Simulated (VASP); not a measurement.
# Zn2SnN2 (P-6m2) in VASP: band structure with PBE

Aim: the band structure of Zn2SnN2 with PBE.

All numbers are computed with VASP 6.6.1; they aren't measurements. Logs are shortened: lines on timing, memory, paths and dates and some standing lists are left out, and cuts for length are marked.

### Step 1. Starting point

The structure is hexagonal, space group P-6m2 (No. 187). Conventional cell: a = 3.378 Å, b = 3.378 Å, c = 8.311 Å, α = 90.00°, β = 90.00°, γ = 120.00°. Zn (site symmetry 3m) has 3 N at 1.97 Å as nearest neighbours. Sn (site symmetry -6m2) has 2 N at 2.20 Å as nearest neighbours. N (site symmetry 3m) has 3 Zn at 1.97 Å and 1 Sn at 2.20 Å as nearest neighbours.

The cell was built by a generator and needn't be a form met in nature.

### Step 2. Band structure, PBE

File POSCAR:

```
Zn2SnN2
1.0
    3.3784090000      0.0000000000      0.0000000000
   -1.6892050000      2.9257880000      0.0000000000
    0.0000000000      0.0000000000      8.3110000000
Zn Sn N
2 1 2
Direct
    0.6666670000      0.3333330000      0.2991900000
    0.6666670000      0.3333330000      0.7008100000
    0.3333330000      0.6666670000      0.0000000000
    0.3333330000      0.6666670000      0.2651870000
    0.3333330000      0.6666670000      0.7348130000
```

File INCAR.step1:

```
SYSTEM = Zn2SnN2
ALGO = Normal
EDIFF = 1E-7
ENCUT = 520
GGA = PE
ISIF = 2
ISMEAR = 0
LASPH = .TRUE.
LCHARG = .TRUE.
LREAL = .FALSE.
LWAVE = .FALSE.
NBANDS = 32
NELM = 100
PREC = Accurate
SIGMA = 0.1
```

File KPOINTS.step1:

```
k-points
0
G
  10 10 4
  0 0 0
```

File INCAR.step2:

```
SYSTEM = Zn2SnN2
ALGO = Normal
EDIFF = 1E-7
ENCUT = 520
GGA = PE
ICHARG = 11
ISIF = 2
ISMEAR = 0
LASPH = .TRUE.
LCHARG = .FALSE.
LREAL = .FALSE.
LWAVE = .FALSE.
NBANDS = 32
NELM = 100
PREC = Accurate
SIGMA = 0.05
```

File KPOINTS.step2:

```
path GMKGALHA,LM,KH
20
line-mode
reciprocal
 0.0000000000  0.0000000000  0.0000000000  G
 0.5000000000  0.0000000000  0.0000000000  M

 0.5000000000  0.0000000000  0.0000000000  M
 0.3333333333  0.3333333333  0.0000000000  K

 0.3333333333  0.3333333333  0.0000000000  K
 0.0000000000  0.0000000000  0.0000000000  G

 0.0000000000  0.0000000000  0.0000000000  G
 0.0000000000  0.0000000000  0.5000000000  A

 0.0000000000  0.0000000000  0.5000000000  A
 0.5000000000  0.0000000000  0.5000000000  L

 0.5000000000  0.0000000000  0.5000000000  L
 0.3333333333  0.3333333333  0.5000000000  H

 0.3333333333  0.3333333333  0.5000000000  H
 0.0000000000  0.0000000000  0.5000000000  A

 0.5000000000  0.0000000000  0.5000000000  L
 0.5000000000  0.0000000000  0.0000000000  M

 0.3333333333  0.3333333333  0.0000000000  K
 0.3333333333  0.3333333333  0.5000000000  H
```

Potentials or basis: VASP PAW PBE potentials, release 64 (Zn, Sn_d, N).

Run with:

```bash
> cat potpaw_PBE.64/Zn/POTCAR potpaw_PBE.64/Sn_d/POTCAR potpaw_PBE.64/N/POTCAR > POTCAR
> cp INCAR.step1 INCAR
> cp KPOINTS.step1 KPOINTS
> mpirun -np 1 vasp_std > vasp.out
> cp INCAR.step2 INCAR
> cp KPOINTS.step2 KPOINTS
> mpirun -np 1 vasp_std > vasp.out
```

OUTCAR:

```text
SYSTEM = Zn2SnN2
   EDIFF = 1E-7
   ENCUT = 520
   GGA = PE
   ICHARG = 11
   ISIF = 2
   ISMEAR = 0
   LASPH = .TRUE.
   LREAL = .FALSE.
   NELM = 100
   PREC = Accurate

 ion  position               nearest neighbor table
   1  0.667  0.333  0.299-   4 1.97   4 1.97   4 1.97   3 3.16   3 3.16   3 3.16
   2  0.667  0.333  0.701-   5 1.97   5 1.97   5 1.97   3 3.16   3 3.16   3 3.16
   3  0.333  0.667  0.000-   4 2.20   5 2.20   1 3.16   2 3.16   1 3.16   2 3.16   1 3.16   2 3.16

   4  0.333  0.667  0.265-   1 1.97   1 1.97   1 1.97   3 2.20
   5  0.333  0.667  0.735-   2 1.97   2 1.97   2 1.97   3 2.20

  LATTYP: Found a hexagonal cell.
 ALAT       =     3.3784090000
 C/A-ratio  =     2.4600337023

  Lattice vectors:

 A1 = (   3.3784090000,   0.0000000000,   0.0000000000)
 A2 = (  -1.6892050000,   2.9257880000,   0.0000000000)
 A3 = (   0.0000000000,   0.0000000000,   8.3110000000)

Analysis of symmetry for initial positions (statically):
=====================================================================
 Subroutine PRICEL returns:
 Original cell was already a primitive cell.

 Routine SETGRP: Setting up the symmetry group for a
 hexagonal supercell.

 Subroutine GETGRP returns: Found 12 space group operations
 (whereof 12 operations were pure point group operations)
 out of a pool of 24 trial point group operations.

The static configuration has the point symmetry D_3h.

Analysis of symmetry for dynamics (positions and initial velocities):
=====================================================================
 Subroutine PRICEL returns:
 Original cell was already a primitive cell.

 Routine SETGRP: Setting up the symmetry group for a
 hexagonal supercell.

 Subroutine GETGRP returns: Found 12 space group operations
 (whereof 12 operations were pure point group operations)
 out of a pool of 24 trial point group operations.

The dynamic configuration has the point symmetry D_3h.

 Subroutine INISYM returns: Found 12 space group operations
 (whereof 12 operations are pure point group operations),
 and found     1 'primitive' translations

----------------------------------------------------------------------------------------

                                     Primitive cell

  volume of cell :      82.1502

  direct lattice vectors                    reciprocal lattice vectors
     3.378409000  0.000000000  0.000000000     0.295997317  0.170894182  0.000000000
    -1.689205000  2.925788000  0.000000000     0.000000000  0.341788264  0.000000000
[... 82 lines left out ...]
   ENCUT  =  520.0 eV  38.22 Ry    6.18 a.u.   6.28  6.28 15.45*2*pi/ulx,y,z
   NELM   =    100;   NELMIN=  2; NELMDL=  0     # of ELM steps
   EDIFF  = 0.1E-06   stopping-criterion for ELM
   LREAL  =      F    real-space projection
   EDIFFG = 0.1E-05   stopping-criterion for IOM
   NSW    =      0    number of steps for IOM
   IBRION =     -1    ionic relax: 0-MD 1-quasi-New 2-CG
   NFREE  =      0    steps in history (QN), initial steepest desc. (CG)
   ISIF   =      2    stress and relaxation
   ISYM   =      2    0-nonsym 1-usesym 2-fastsym
   POTIM  = 0.5000    time-step for ionic-motion
   TEBEG  =    0.0;   TEEND  =   0.0 temperature during run
   PSTRESS=    0.0 pullay stress
   NELECT =      48.0000    total number of electrons
   NUPDOWN=      -1.0000    fix difference up-down
   EMIN   =  10.00;   EMAX   =-10.00  energy-range for DOS
   EFERMI =   0.00;   METHOD = LEGACY
   ISMEAR =     0;   SIGMA  =   0.05  broadening in eV -4-tet -1-fermi 0-gaus
   EFERMI_NEDOS =   21; number of points for ismear=-14 and -15
   IALGO  =     38    algorithm
   IMIX   =      4    mixing-type and parameters
     AMIX     =   0.40;   BMIX     =  1.00
     AMIX_MAG =   1.60;   BMIX_MAG =  1.00
  volume/ion in A,a.u.               =      16.43       110.88
  Fermi-wavevector in a.u.,A,eV,Ry     =   1.368629  2.586334 25.485696  1.873146
  Thomas-Fermi vector in A             =   2.494576
   LORBIT       =      0    0 simple, 1 ext, 2 COOP (PROOUT), +10 PAW based schemes
   GGA     = PE    functional components
   LHFCALC =     F    Hartree Fock is set to
   AEXX    =    0.0000 exact exchange contribution
   IVDW    =     0    specifies the selected vdW correction
   LEPSILON=     F    determine dielectric tensor
   LRPA    =     F    only Hartree local field effects (RPA)
 non-spin polarized calculation
 Gauss-broadening in eV      SIGMA  =   0.05
  energy-cutoff  :      520.00
  volume of cell :       82.15
 maximum number of plane-waves:      2238
 NGX is ok and might be reduce to    28

 number of electron      47.9999995 magnetization

 Free energy of the ion-electron system (eV)
  ---------------------------------------------------
  ext. energy  EPLUGINS =         0.00000000
  ---------------------------------------------------
  free energy    TOTEN  =       -20.51974478 eV

  energy without entropy =      -20.51170467  energy(sigma->0) =      -20.51572473

 E-fermi :   3.6725     XC(G=0): -10.1649

 val. band max:        3.6720965553   @ k =   0.0000   0.0000   0.4737
 cond. band min:       3.6727782836   @ k =   0.0000   0.0000   0.4474
 fundamental gap:      0.0006817283
 Fermi energy:         3.6724615334

 k-point     1 :       0.0000    0.0000    0.0000
  band No.  band energies     occupation
      1     -17.9833      2.00000
      2     -17.9833      2.00000
      3     -17.9571      2.00000
      4     -17.7758      2.00000
      5     -17.7758      2.00000
      6     -11.1434      2.00000
[... 829 lines left out ...]
     31      10.8800      0.00000
     32      12.1613      0.00000

 [... further k-points ...]
[... 5 lines left out ...]
  --------------------------------------------------------------------------------------
  -------------------------------------------------------------------------------------
  Total       -7.6986526     -7.6986525     -3.1741072      0.0000013      0.0000000     -0.0000000
  in kB     -150.1470989   -150.1470970    -61.9047273      0.0000257      0.0000000     -0.0000000
  external PRESSURE =    -120.7329744 kB  Pullay stress =       0.0000000 kB

 VOLUME and BASIS-vectors are now :
 -----------------------------------------------------------------------------
  energy-cutoff  :      520.00
  volume of cell :       82.15
      direct lattice vectors                 reciprocal lattice vectors
     3.378409000  0.000000000  0.000000000     0.295997317  0.170894182  0.000000000
    -1.689205000  2.925788000  0.000000000     0.000000000  0.341788264  0.000000000
     0.000000000  0.000000000  8.311000000     0.000000000  0.000000000  0.120322464

 POSITION                                       TOTAL-FORCE (eV/Angst)
 -----------------------------------------------------------------------------------
      1.68921      0.97526      2.48657        -0.000000      0.000000      0.075140
      1.68921      0.97526      5.82443        -0.000000      0.000000     -0.075140
     -0.00000      1.95053      0.00000         0.000000      0.000000      0.000000
     -0.00000      1.95053      2.20397        -0.000000      0.000000      0.173116
     -0.00000      1.95053      6.10703        -0.000000      0.000000     -0.173116
 -----------------------------------------------------------------------------------
    total drift:                                0.002331     -0.001348     -0.000000

  FREE ENERGIE OF THE ION-ELECTRON SYSTEM (eV)
  ---------------------------------------------------
  free  energy   TOTEN  =       -20.5197447846 eV

  energy  without entropy=      -20.5117046690  energy(sigma->0) =      -20.51572473
```

OSZICAR.step1:

```text
N       E                     dE             d eps       ncg     rms          rms(c)
DAV:   1     0.424620394386E+03    0.42462E+03   -0.23279E+04  2704   0.220E+03
DAV:   2     0.372619411373E+02   -0.38736E+03   -0.36624E+03  2720   0.509E+02
DAV:   3    -0.231369239324E+02   -0.60399E+02   -0.58596E+02  3264   0.176E+02
DAV:   4    -0.259998116861E+02   -0.28629E+01   -0.28562E+01  2968   0.415E+01
DAV:   5    -0.260597167528E+02   -0.59905E-01   -0.59889E-01  3240   0.618E+00    0.157E+01
DAV:   6    -0.209986692809E+02    0.50610E+01   -0.13455E+01  4736   0.674E+01    0.858E+00
DAV:   7    -0.211236285146E+02   -0.12496E+00   -0.53519E+00  3032   0.156E+01    0.562E+00
DAV:   8    -0.210764897287E+02    0.47139E-01   -0.72558E-01  4096   0.761E+00    0.194E+00
DAV:   9    -0.210449006245E+02    0.31589E-01   -0.13158E-01  3672   0.548E+00    0.404E-01
DAV:  10    -0.210475328506E+02   -0.26322E-02   -0.21230E-02  3384   0.150E+00    0.378E-01
DAV:  11    -0.210460036765E+02    0.15292E-02   -0.30436E-03  3296   0.473E-01    0.157E-01
DAV:  12    -0.210458577693E+02    0.14591E-03   -0.22742E-03  3496   0.290E-01    0.735E-02
DAV:  13    -0.210457969604E+02    0.60809E-04   -0.23030E-04  3608   0.154E-01    0.406E-02
DAV:  14    -0.210457945872E+02    0.23732E-05   -0.36900E-05  3176   0.476E-02    0.284E-02
DAV:  15    -0.210457901779E+02    0.44093E-05   -0.43172E-05  3888   0.741E-02    0.463E-03
DAV:  16    -0.210457908733E+02   -0.69542E-06   -0.10971E-05  2984   0.231E-02    0.553E-03
DAV:  17    -0.210457905842E+02    0.28910E-06   -0.70035E-07  3048   0.877E-03    0.146E-03
DAV:  18    -0.210457905838E+02    0.47839E-09   -0.44646E-07  3064   0.407E-03
   1 F= -.21045791E+02 E0= -.21043116E+02  d E =-.534839E-02
```

It took 9.5 min on 1 thread of Intel Xeon Platinum 8375C at 2.90GHz (Ice Lake), shared host; peak memory 0.53 GiB.

Results:

* Band gap along the path: none (metal or under the smearing width)

Levels at the corners of the path, in eV from the Fermi level:
```csv
point,band 21,band 22,band 23,band 24,band 25,band 26,band 27,band 28
Γ,-0.09,-0.09,0.10,0.10,1.98,2.57,5.28,6.90
M,-2.32,-2.09,-1.87,-1.59,0.27,3.53,4.32,5.06
M,-2.32,-2.09,-1.87,-1.59,0.27,3.53,4.32,5.06
K,-4.08,-3.42,-2.17,-0.90,-0.51,1.02,3.86,6.10
K,-4.08,-3.42,-2.17,-0.90,-0.51,1.02,3.86,6.10
Γ,-0.09,-0.09,0.10,0.10,1.98,2.57,5.28,6.90
Γ,-0.09,-0.09,0.10,0.10,1.98,2.57,5.28,6.90
A,-0.06,-0.06,0.07,0.07,0.67,3.89,4.31,7.44
A,-0.06,-0.06,0.07,0.07,0.67,3.89,4.31,7.44
L,-2.65,-1.80,-1.69,-1.66,0.74,2.67,4.34,4.39
L,-2.65,-1.80,-1.69,-1.66,0.74,2.67,4.34,4.39
H,-3.91,-3.62,-2.37,-0.47,-0.43,1.38,3.03,6.58
H,-3.91,-3.62,-2.37,-0.47,-0.43,1.38,3.03,6.58
A,-0.06,-0.06,0.07,0.07,0.67,3.89,4.31,7.44
L,-2.65,-1.80,-1.69,-1.66,0.74,2.67,4.34,4.39
M,-2.32,-2.09,-1.87,-1.59,0.27,3.53,4.32,5.06
K,-4.08,-3.42,-2.17,-0.90,-0.51,1.02,3.86,6.10
H,-3.91,-3.62,-2.37,-0.47,-0.43,1.38,3.03,6.58
```

Caveat: the log is that of the step along the path at fixed density, whose energy, stress, charges and moments have no meaning; spin-orbit coupling is left out, which moves the levels of the heavy elements.
